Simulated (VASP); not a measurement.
# Li7F8 (a cell with a defect) in VASP: single point with PBE

Aim: the single point of Li7F8 (a cell with a defect) with PBE.

Program: VASP 6.6.1. These are calculated values, not measurements. Logs are shortened: lines on timing, memory, paths and dates and some standing lists are left out, and cuts for length are marked.

### Step 1. Starting point

The cell holds a defect, 15 atoms: a = 5.669 Å, b = 5.669 Å, c = 5.669 Å, α = 60.00°, β = 60.00°, γ = 60.00°.

The cell was built by a generator and needn't be a form met in nature.

### Step 2. Single point, PBE, collinear spin, typed start

Contents of INCAR:

```
PREC = Accurate ; ENCUT = 520
EDIFF = 1E-7 ; ISMEAR = 0
SIGMA = 0.0105 ; LREAL = Auto
LASPH = True ; NELM = 150
ALGO = Normal ; ISIF = 2
LWAVE = False ; LCHARG = False
ISPIN = 2 ; MAGMOM = 0 0 0 0 0 0 0 0 0.1667 0.1667 0.1667 0.1667 0.1667 0.1667 0
LORBIT = 11 ; GGA = PE
NBANDS = 56
```

Contents of KPOINTS:

```
regular mesh
0
Gamma
  4 4 4
```

Contents of POSCAR:

```
Li7F8
1.0
    0.0000000000      4.0083778800      4.0083778800
    4.0083778800      0.0000000000      4.0083778800
    4.0083778800      4.0083778800      0.0000000000
Li F
7 8
Direct
    0.0000000000      0.0000000000      0.5000000000
    0.0000000000      0.5000000000      0.0000000000
    0.0000000000      0.5000000000      0.5000000000
    0.5000000000      0.0000000000      0.0000000000
    0.5000000000      0.0000000000      0.5000000000
    0.5000000000      0.5000000000      0.0000000000
    0.5000000000      0.5000000000      0.5000000000
    0.2500000000      0.2500000000      0.2500000000
    0.2500000000      0.2500000000      0.7500000000
    0.2500000000      0.7500000000      0.2500000000
    0.2500000000      0.7500000000      0.7500000000
    0.7500000000      0.2500000000      0.2500000000
    0.7500000000      0.2500000000      0.7500000000
    0.7500000000      0.7500000000      0.2500000000
    0.7500000000      0.7500000000      0.7500000000
```

Potentials or basis: VASP PAW PBE potentials, release 64 (Li_sv, F).

The run is started by

```bash
> cat potpaw_PBE.64/Li_sv/POTCAR potpaw_PBE.64/F/POTCAR > POTCAR
> mpirun -np 1 vasp_std > vasp.out
```

OUTCAR:

```text
PREC = Accurate
   ENCUT = 520
   EDIFF = 1E-7
   ISMEAR = 0
   LREAL = Auto
   LASPH = True
   NELM = 150
   ISIF = 2
   ISPIN = 2
   LORBIT = 11
   GGA = PE

 ion  position               nearest neighbor table
   1  0.000  0.000  0.500-   8 2.00  10 2.00  11 2.00  12 2.00  13 2.00  15 2.00
   2  0.000  0.500  0.000-   8 2.00   9 2.00  11 2.00  12 2.00  14 2.00  15 2.00
   3  0.000  0.500  0.500-   8 2.00   9 2.00  10 2.00  13 2.00  14 2.00  15 2.00
   4  0.500  0.000  0.000-   8 2.00   9 2.00  10 2.00  13 2.00  14 2.00  15 2.00
   5  0.500  0.000  0.500-   8 2.00   9 2.00  11 2.00  12 2.00  14 2.00  15 2.00
   6  0.500  0.500  0.000-   8 2.00  10 2.00  11 2.00  12 2.00  13 2.00  15 2.00
   7  0.500  0.500  0.500-   9 2.00  10 2.00  11 2.00  12 2.00  13 2.00  14 2.00
   8  0.250  0.250  0.250-   1 2.00   2 2.00   3 2.00   4 2.00   5 2.00   6 2.00
   9  0.250  0.250  0.750-   2 2.00   3 2.00   4 2.00   5 2.00   7 2.00
  10  0.250  0.750  0.250-   1 2.00   3 2.00   4 2.00   6 2.00   7 2.00
  11  0.250  0.750  0.750-   1 2.00   2 2.00   5 2.00   6 2.00   7 2.00
  12  0.750  0.250  0.250-   1 2.00   2 2.00   5 2.00   6 2.00   7 2.00
  13  0.750  0.250  0.750-   1 2.00   3 2.00   4 2.00   6 2.00   7 2.00
  14  0.750  0.750  0.250-   2 2.00   3 2.00   4 2.00   5 2.00   7 2.00
  15  0.750  0.750  0.750-   1 2.00   2 2.00   3 2.00   4 2.00   5 2.00   6 2.00

  LATTYP: Found a face centered cubic cell.
 ALAT       =     8.0167557600

  Lattice vectors:

 A1 = (   0.0000000000,   4.0083778800,   4.0083778800)
 A2 = (   4.0083778800,   0.0000000000,   4.0083778800)
 A3 = (   4.0083778800,   4.0083778800,   0.0000000000)

Analysis of symmetry for initial positions (statically):
=====================================================================
 Subroutine PRICEL returns:
 Original cell was already a primitive cell.

 Routine SETGRP: Setting up the symmetry group for a
 face centered cubic supercell.

 Subroutine GETGRP returns: Found 48 space group operations
 (whereof 48 operations were pure point group operations)
 out of a pool of 48 trial point group operations.

The static configuration has the point symmetry O_h .

Analysis of symmetry for dynamics (positions and initial velocities):
=====================================================================
 Subroutine PRICEL returns:
 Original cell was already a primitive cell.

 Routine SETGRP: Setting up the symmetry group for a
 face centered cubic supercell.

 Subroutine GETGRP returns: Found 48 space group operations
 (whereof 48 operations were pure point group operations)
 out of a pool of 48 trial point group operations.

The dynamic configuration has the point symmetry O_h .

Analysis of structural, dynamic, and magnetic symmetry:
=====================================================================
 Subroutine PRICEL returns:
 Original cell was already a primitive cell.

 Routine SETGRP: Setting up the symmetry group for a
 face centered cubic supercell.

 Subroutine GETGRP returns: Found 48 space group operations
 (whereof 48 operations were pure point group operations)
 out of a pool of 48 trial point group operations.

The overall configuration has the point symmetry O_h .

 Subroutine INISYM returns: Found 48 space group operations
 (whereof 48 operations are pure point group operations),
 and found     1 'primitive' translations

----------------------------------------------------------------------------------------

                                     Primitive cell

  volume of cell :     128.8060

  direct lattice vectors                    reciprocal lattice vectors
     0.000000000  4.008377880  4.008377880    -0.124738738  0.124738738  0.124738738
     4.008377880  0.000000000  4.008377880     0.124738738 -0.124738738  0.124738738
     4.008377880  4.008377880  0.000000000     0.124738738  0.124738738 -0.124738738

  length of vectors
     5.668702361  5.668702361  5.668702361     0.216053833  0.216053833  0.216053833

  position of ions in fractional coordinates (direct lattice)
     0.000000000  0.000000000  0.500000000
     0.000000000  0.500000000  0.000000000
     0.000000000  0.500000000  0.500000000
     0.500000000  0.000000000  0.000000000
     0.500000000  0.000000000  0.500000000
     0.500000000  0.500000000  0.000000000
     0.500000000  0.500000000  0.500000000
[... 91 lines left out ...]
   PSTRESS=    0.0 pullay stress
   NELECT =      77.0000    total number of electrons
   NUPDOWN=      -1.0000    fix difference up-down
   EMIN   =  10.00;   EMAX   =-10.00  energy-range for DOS
   EFERMI =   0.00;   METHOD = LEGACY
   ISMEAR =     0;   SIGMA  =   0.01  broadening in eV -4-tet -1-fermi 0-gaus
   EFERMI_NEDOS =   21; number of points for ismear=-14 and -15
   IALGO  =     38    algorithm
   IMIX   =      4    mixing-type and parameters
     AMIX     =   0.40;   BMIX     =  1.00
     AMIX_MAG =   1.60;   BMIX_MAG =  1.00
  volume/ion in A,a.u.               =       8.59        57.95
  Fermi-wavevector in a.u.,A,eV,Ry     =   1.379092  2.606105 25.876830  1.901893
  Thomas-Fermi vector in A             =   2.504093
   LORBIT       =     11    0 simple, 1 ext, 2 COOP (PROOUT), +10 PAW based schemes
   GGA     = PE    functional components
   LHFCALC =     F    Hartree Fock is set to
   AEXX    =    0.0000 exact exchange contribution
   IVDW    =     0    specifies the selected vdW correction
   LEPSILON=     F    determine dielectric tensor
   LRPA    =     F    only Hartree local field effects (RPA)
 spin polarized calculation
 Gauss-broadening in eV      SIGMA  =   0.01
  energy-cutoff  :      520.00
  volume of cell :      128.81
 maximum number of plane-waves:      3490
   NGX = 21   NGY = 21   NGZ = 21

 number of electron      76.9999934 magnetization       1.0000000

 Free energy of the ion-electron system (eV)
  ---------------------------------------------------
  ext. energy  EPLUGINS =         0.00000000
  ---------------------------------------------------
  free energy    TOTEN  =       -68.40298490 eV

  energy without entropy =      -68.40251960  energy(sigma->0) =      -68.40275225

 E-fermi :  -1.4746     XC(G=0):  -9.8011

 val. band max:       -1.5092875612   @ k =   0.5000   0.0000   0.0000
 cond. band min:      -1.4635481272   @ k =   0.5000   0.2500   0.0000
 fundamental gap:      0.0457394341
 Fermi energy:        -1.4745618868

 spin component 1

 k-point     1 :       0.0000    0.0000    0.0000
  band No.  band energies     occupation
      1     -42.5891      1.00000
      2     -42.3788      1.00000
      3     -42.3391      1.00000
      4     -42.3391      1.00000
      5     -42.3391      1.00000
      6     -42.3233      1.00000
[... 413 lines left out ...]
     49      14.1505      0.00000
     50      14.4170      0.00000
 Fermi energy:        -1.4745618868

 spin component 2

 k-point     1 :       0.0000    0.0000    0.0000
  band No.  band energies     occupation
      1     -42.5951      1.00000
      2     -42.3809      1.00000
      3     -42.3412      1.00000
      4     -42.3412      1.00000
      5     -42.3412      1.00000
      6     -42.3254      1.00000
[... 413 lines left out ...]
     49      14.1780      0.00000
     50      14.4850      0.00000
 [bands above 50 left out]

------------------------ aborting loop because EDIFF is reached ----------------------------------------

  FORCE on cell =-STRESS in cart. coord.  units (eV):
  Direction    XX          YY          ZZ          XY          YZ          ZX
  --------------------------------------------------------------------------------------
  -------------------------------------------------------------------------------------
  Total        1.5914920      1.5914920      1.5914920      0.0000000      0.0000000      0.0000000
  in kB       19.7960746     19.7960746     19.7960746      0.0000000      0.0000000      0.0000000
  external PRESSURE =      19.7960746 kB  Pullay stress =       0.0000000 kB

 VOLUME and BASIS-vectors are now :
 -----------------------------------------------------------------------------
  energy-cutoff  :      520.00
  volume of cell :      128.81
      direct lattice vectors                 reciprocal lattice vectors
     0.000000000  4.008377880  4.008377880    -0.124738738  0.124738738  0.124738738
     4.008377880  0.000000000  4.008377880     0.124738738 -0.124738738  0.124738738
     4.008377880  4.008377880  0.000000000     0.124738738  0.124738738 -0.124738738

 POSITION                                       TOTAL-FORCE (eV/Angst)
 -----------------------------------------------------------------------------------
      2.00419      2.00419      0.00000        -0.000000     -0.000000      0.000000
      2.00419      0.00000      2.00419        -0.000000     -0.000000      0.000000
      4.00838      2.00419      2.00419        -0.000000     -0.000000      0.000000
      0.00000      2.00419      2.00419        -0.000000     -0.000000      0.000000
      2.00419      4.00838      2.00419        -0.000000     -0.000000      0.000000
      2.00419      2.00419      4.00838        -0.000000     -0.000000      0.000000
      4.00838      4.00838      4.00838        -0.000000     -0.000000      0.000000
      2.00419      2.00419      2.00419        -0.000000     -0.000000      0.000000
      4.00838      4.00838      2.00419        -0.000000     -0.000000      0.505817
      4.00838      2.00419      4.00838        -0.000000      0.505817      0.000000
      6.01257      4.00838      4.00838        -0.505817     -0.000000      0.000000
      2.00419      4.00838      4.00838         0.505817     -0.000000      0.000000
      4.00838      6.01257      4.00838        -0.000000     -0.505817      0.000000
      4.00838      4.00838      6.01257        -0.000000     -0.000000     -0.505817
      6.01257      6.01257      6.01257         0.000000      0.000000      0.000000
 -----------------------------------------------------------------------------------
    total drift:                                0.000000      0.000000      0.000000

  FREE ENERGIE OF THE ION-ELECTRON SYSTEM (eV)
  ---------------------------------------------------
  free  energy   TOTEN  =       -68.4029849002 eV

  energy  without entropy=      -68.4025196029  energy(sigma->0) =      -68.40275225

 total charge

# of ion       s       p       d       tot
------------------------------------------
    1        2.016   0.048   0.000   2.064
    2        2.016   0.048   0.000   2.064
    3        2.016   0.048   0.000   2.064
    4        2.016   0.048   0.000   2.064
    5        2.016   0.048   0.000   2.064
    6        2.016   0.048   0.000   2.064
    7        2.020   0.053   0.000   2.073
    8        1.731   4.403   0.000   6.133
    9        1.736   4.347   0.000   6.083
   10        1.736   4.347   0.000   6.083
   11        1.736   4.347   0.000   6.083
   12        1.736   4.347   0.000   6.083
   13        1.736   4.347   0.000   6.083
   14        1.736   4.347   0.000   6.083
   15        1.731   4.403   0.000   6.133
--------------------------------------------------
tot         27.993  35.229   0.000  63.222

 magnetization (x)

# of ion       s       p       d       tot
------------------------------------------
    1       -0.000  -0.001   0.000  -0.001
    2       -0.000  -0.001   0.000  -0.001
    3       -0.000  -0.001   0.000  -0.001
    4       -0.000  -0.001   0.000  -0.001
    5       -0.000  -0.001   0.000  -0.001
    6       -0.000  -0.001   0.000  -0.001
    7       -0.001  -0.001   0.000  -0.002
    8        0.000   0.031   0.000   0.031
    9        0.001   0.141   0.000   0.142
   10        0.001   0.141   0.000   0.142
   11        0.001   0.141   0.000   0.142
   12        0.001   0.141   0.000   0.142
   13        0.001   0.141   0.000   0.142
   14        0.001   0.141   0.000   0.142
   15        0.000   0.031   0.000   0.031
--------------------------------------------------
tot          0.002   0.904   0.000   0.906
```

It took 1.8 min on 1 thread of Intel Xeon 6975P-C (Granite Rapids), shared host; peak memory 0.33 GiB.

Results:

- Free energy: -68.4030 eV
- Largest force: 0.506 eV/Å
- Band gap on the k mesh: none (metal or under the smearing width)
- Net moment: 1.00 μB per cell
- Site moments: Li -0.00; F +0.03, +0.14 μB
- Valence electrons inside the program's atomic spheres: Li 2.06, 2.07; F 6.13, 6.08

Forces on the atoms (eV/Å):
```
Li   0.000  0.000  0.000
Li   0.000  0.000  0.000
Li   0.000  0.000  0.000
Li   0.000  0.000  0.000
Li   0.000  0.000  0.000
Li   0.000  0.000  0.000
Li   0.000  0.000  0.000
F    0.000  0.000  0.000
F    0.000  0.000  0.506
F    0.000  0.506  0.000
F   -0.506  0.000  0.000
F    0.506  0.000  0.000
F    0.000 -0.506  0.000
F    0.000  0.000 -0.506
F    0.000  0.000  0.000
```

Caveat: the cutoff is under 1.25 times the usual one of these potentials, so pressure, stress and relaxed cells hold a basis-set (Pulay) error.
